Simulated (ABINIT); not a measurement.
A calculation with ABINIT 10.8.3 (patched build) of TiS2 (native input, structure from a POSCAR):

The input run.abi:

```
pp_dirpath "./"
pseudos "Ti.GGA_PBE-JTH.xml, S.GGA_PBE-JTH.xml"

structure "poscar:POSCAR"
natom 3

ecut 20.0
pawecutdg 40.0
pawxcdev 0

kptopt 1
ngkpt 9 9 5
nshiftk 1
shiftk 0.0 0.0 0.0

ixc 11

nband 16
occopt 3
tsmear 0.05 eV

nstep 100
tolvrs 1.0e-9

iomode 3
prtwf 0
prtden 0
prteig 0
prtebands 0
```

Contents of POSCAR:

```
TiS2
1.0
    3.3054900000      0.0000000000      0.0000000000
   -1.6527400000      2.8626400000      0.0000000000
    0.0000000000      0.0000000000      6.1335000000
Ti S
1 2
Direct
    0.0000000000      0.0000000000      0.5000000000  Ti
    0.6666700000      0.3333300000      0.2557500000  S
    0.6666700000      0.3333300000      0.7442500000  S
```

Potentials or basis: JTH PAW PBE v2.0.

Launch:

```sh
$ abinit run.abi > log 2>&1
```

The cell was built by a generator and needn't be a form met in nature.

Task: Write the same calculation in another form: ASE script, structure from a POSCAR.

Result: As run:

Contents of run.py:

```python
import json, os
import numpy as np
from ase.units import GPa
from ase.calculators.abinit import Abinit, AbinitProfile
from ase.io import read

atoms = read('POSCAR')

profile = AbinitProfile(command='abinit', pp_paths=[os.path.abspath('pseudos')])
params = dict(
    pps='pawxml', xc='PBE',
    ecut=544.2277,
    pawecutdg=1088.4554,
    pawxcdev=0,
    kptopt=1,
    ngkpt=[9, 9, 5],
    nshiftk=1,
    shiftk=[0.0, 0.0, 0.0],
    ixc=11,
    nband=16,
    occopt=3,
    tsmear=0.05,
    nstep=100,
    tolvrs=1e-09,
    prtwf=0,
    prtden=0,
)

atoms.calc = Abinit(profile=profile, directory='run', **params)
energy = atoms.get_potential_energy()
forces = atoms.get_forces()
stress = atoms.get_stress()
print(f'energy {energy:.6f} eV')
print('forces (eV/A)')
print(np.round(forces, 5))
print('stress (GPa, Voigt, tension positive)', np.round(stress / GPa, 4))
json.dump(dict(energy=energy, forces=forces.tolist(), stress=stress.tolist(), cell=atoms.cell.tolist(), frac=atoms.get_scaled_positions(wrap=False).tolist()), open('results.json', 'w'))
```

File POSCAR:

```
TiS2
1.0
    3.3054900000      0.0000000000      0.0000000000
   -1.6527400000      2.8626400000      0.0000000000
    0.0000000000      0.0000000000      6.1335000000
Ti S
1 2
Direct
    0.0000000000      0.0000000000      0.5000000000
    0.6666700000      0.3333300000      0.2557500000
    0.6666700000      0.3333300000      0.7442500000
```

Potentials or basis: JTH PAW PBE v2.0.

The run is started by

```sh
$ python run.py
```

Both were run:

|  | native input, structure from a POSCAR | ASE script, structure from a POSCAR |
| --- | --- | --- |
| Pressure | 3.2 GPa | 3.2 GPa |
| Largest force | 0.007 eV/Å | 0.007 eV/Å |
| Band gap on the k mesh | none (metal or under the smearing width) | none (metal or under the smearing width) |
| Valence electrons inside the program's atomic spheres | Ti 10.20; S 3.59 | Ti 10.20; S 3.59 |

Keys that steer only the numerical path or the files written may differ.

Caveat: this functional lacks dispersion, which binds the layers, so the pressure and a relaxed spacing across them are unreliable.

Of two timed runs behind this (PBE single point; inputs of 3 atoms), the shorter took 34 s of wall time and the longer 35 s, on one thread of Arm Neoverse V2. The hosts were shared with other jobs, which can slow a run.
